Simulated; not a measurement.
**CuF2: input and output**

Input file of the program:

```yaml
crystal:
  lattice:
    - [4.75329726, 0.0, 0.0]
    - [0.0, 4.75329726, 0.0]
    - [0.0, 0.0, 3.12458792]
  atoms:
    - { symbol: Cu, position: [0.0, 0.0, 0.0], spin: 1.0 }
    - { symbol: Cu, position: [0.5, 0.5, 0.5], spin: 1.0 }
    - { symbol: F, position: [0.304, 0.304, 0.0] }
    - { symbol: F, position: [0.696, 0.696, 0.0] }
    - { symbol: F, position: [0.804, 0.196, 0.5] }
    - { symbol: F, position: [0.196, 0.804, 0.5] }
kpoints:
  mp_grid: { grid: [5, 5, 8], shift: [0, 0, 0] }
  band_path:
    path:
      - [0.0, 0.0, 0.0]
      - [0.0, 0.5, 0.0]
      - [0.5, 0.5, 0.0]
      - [0.0, 0.0, 0.0]
      - [0.0, 0.0, 0.5]
      - [0.0, 0.5, 0.5]
      - [0.5, 0.5, 0.5]
      - [0.0, 0.0, 0.5]
      - [0.0, 0.5, 0.0]
      - [0.0, 0.5, 0.5]
      - [0.5, 0.5, 0.0]
    npoints: 6
magnetization:
  spin_polarized: true
scf:
  occupations: { method: fermi_dirac, width: 0.018 }
  lower_state_search: "off"
  max_iter: 200
hamiltonian:
  pseudopotentials: { kind: paw }
  xc: pbe
basis:
  ecutwfc: 420
  fft_grid_basis: typed
output:
  forces: true
  stress: true
  eigenvalues: true
  bader: true
  populations: true
  elf: true
  write_potential: true
  volumetric_format: npy
  dos:
    e_range: [-12, 8]
    de: 0.05
    projected: { site_lists: { Cu: [Cu], F: [F] } }
checkpoint:
  read: saved_state
```

The run starts from an earlier solution of this cell. Magnetic state (reached from a saved solution, and it need not be the lowest): Cu1 up, Cu2 up.

Excerpt of what it printed:

```
Pseudopotentials: kind: paw
Pseudopotential: Cu, paw, valence charge 19, recommended cutoff 420 eV (normal), Cu.paw
Pseudopotential: F, paw, valence charge 7, recommended cutoff 420 eV (normal), F.paw
Functional definition: PBE
  exchange = pbe_x(kappa = kappa, mu = beta*pi^2/3)
  correlation = pbe_c(beta = beta)
Crystal: 6 atoms, lattice volume = 70.596 Å³
Basis set: ecut = 420 eV, 1411 PW (Γ), exchange–correlation on 64×64×48 points (8 copies of the dense FFT grid, shifted against one another)
Bands: 41, of which v1, the nominal top of the filled ones, is band 33 counted from 1 (32 counted from 0)
Symmetry: 16 space group operations
Space group: P42/mnm (ITA 136), of the structure as read, at distance tolerance 4.1e-5 Å
Magnetic group: BNS 136.495 (UNI 1155), of the structure as read, at distance tolerance 4.1e-5 Å
k-points: 30 of 200
Initial density: read from a saved state, or passed on in memory by an earlier SCF of this step, an earlier step, the calling program or the single point that the run made first
Starting moments: Σ|m| = 2 μB on 2 of 6 sites; this step starts from the density that it was given
Functional: x = pbe(κ = 0.804, μ = 0.2195), c = pbe(β = 0.0667)
SCF iter   1: F=—  Δρ=1.21e-2  dr2=1.44e-2  dr2_m=1.10e-2  M=2.000 μB ∫|m|=2.075 μB
SCF iter   2: F=—  Δρ=8.53e-3  dr2=7.07e-3  dr2_m=5.42e-3  M=2.000 μB ∫|m|=2.071 μB
SCF iter   3: F=—  Δρ=9.88e-4  dr2=7.18e-4  dr2_m=3.34e-5  M=2.000 μB ∫|m|=2.066 μB  defer=1
SCF iter   4: F=—  Δρ=2.91e-4  dr2=6.53e-5  dr2_m=4.38e-6  M=2.000 μB ∫|m|=2.066 μB  defer=3
SCF iter   5: F=—  Δρ=1.12e-4  dr2=9.22e-6  dr2_m=1.58e-6  M=2.000 μB ∫|m|=2.066 μB  defer=3
SCF iter   6: F=—  Δρ=6.88e-5  dr2=3.86e-6  dr2_m=1.74e-7  M=2.000 μB ∫|m|=2.065 μB  defer=3
SCF iter   7: F=—  Δρ=2.19e-5  dr2=2.06e-7  dr2_m=7.56e-8  M=2.000 μB ∫|m|=2.065 μB  defer=3
SCF iter   8: F=—  Δρ=2.29e-5  dr2=1.36e-7  dr2_m=9.70e-8  M=2.000 μB ∫|m|=2.065 μB
SCF iter   9: F=—  Δρ=2.27e-5  dr2=3.19e-7  dr2_m=5.65e-8  M=2.000 μB ∫|m|=2.065 μB
SCF iter  10: F=—  Δρ=3.61e-5  dr2=1.16e-6  dr2_m=8.31e-8  M=2.000 μB ∫|m|=2.065 μB  recentre
SCF iter  11: F=-16481.6807 eV  Δρ=6.98e-6  dr2=2.58e-8  dr2_m=6.28e-9  M=2.000 μB ∫|m|=2.065 μB
Magnetization: 2.0000 μB (34.0000 up, 32.0000 down)
Absolute magnetization: 2.0613 μB (∫|ρ↑−ρ↓|, with the PAW one-centre terms)
Spin contamination: 0.0017 ħ² per cell (⟨S²⟩ above its minimum at these occupations)
Per-site moments (μB) at R_I (Å): [(0.7354, 0.8430), (0.7354, 0.8430), (0.1325, 0.8430), (0.1325, 0.8430), (0.1325, 0.8430), (0.1325, 0.8430)]
Free energy (F): -16481.6807 eV
Harris-Foulkes:  -16481.6807 eV  (|F-HF|=1.43e-8)
Internal energy: -16481.6778 eV  (E = F + TS)
E sigma→0 (E₀):  -16481.6793 eV
Entropy (-TS):   -0.0029 eV (-0.480 meV/atom)
Fermi energy:    6.0247 eV
--- Per-component energies (eV) ---
  E_band       = -1203.7123
  E_kinetic    = 1411.0926
  E_local      = -12765.0459  (includes V_loc(G=0)·N_el)
  E_nonlocal   = 1081.5683
  E_hartree    = 5433.7417
  E_xc         = -491.4461
  E_vxc        = -631.0041  (∫ρ·V_xc dr)
  E_paw        = -4128.5833  (= ΣΔE_a)
  E_vpaw       = -1167.8043  (= ΣTr[D̂ρ^β])
  E_aug_tail   = 0.0089  (compensation charges beyond the density's cutoff)
  E_ewald      = -7023.0140
  E_smearing   = -0.0029  (= −TS)
--- Forces (eV/Å), atoms counted from 1 ---
  atom   1  Cu     0.0000     0.0000     0.0000
  atom   2  Cu     0.0000     0.0000     0.0000
  atom   3  F      0.0449     0.0449     0.0000
  atom   4  F     -0.0449    -0.0449     0.0000
  atom   5  F      0.0449    -0.0449     0.0000
  atom   6  F     -0.0449     0.0449     0.0000
--- Stress (GPa, compression-positive) ---
        0.2844       0.0000       0.0000
        0.0000       0.2844       0.0000
        0.0000       0.0000       0.4365
  P = ⅓ Tr σ = 0.3351 GPa (3.351 kbar)
--- Bader charges: 6 sites ---
  site symbol  charge [e]  shift [e]    m [muB]
     0     Cu      1.3431     0.0038     0.7381
     1     Cu      1.3431     0.0038     0.7381
     2      F     -0.6715     0.0019     0.1309
     3      F     -0.6715     0.0019     0.1309
     4      F     -0.6715     0.0019     0.1309
     5      F     -0.6715     0.0019     0.1309
```

Origin: a known structure type with other elements, at an estimated volume, so it need not be a known compound.

Run time: the run behind this (6 atoms in its input) took 52 s of wall time on one thread (processor not recorded). The program was a development build.
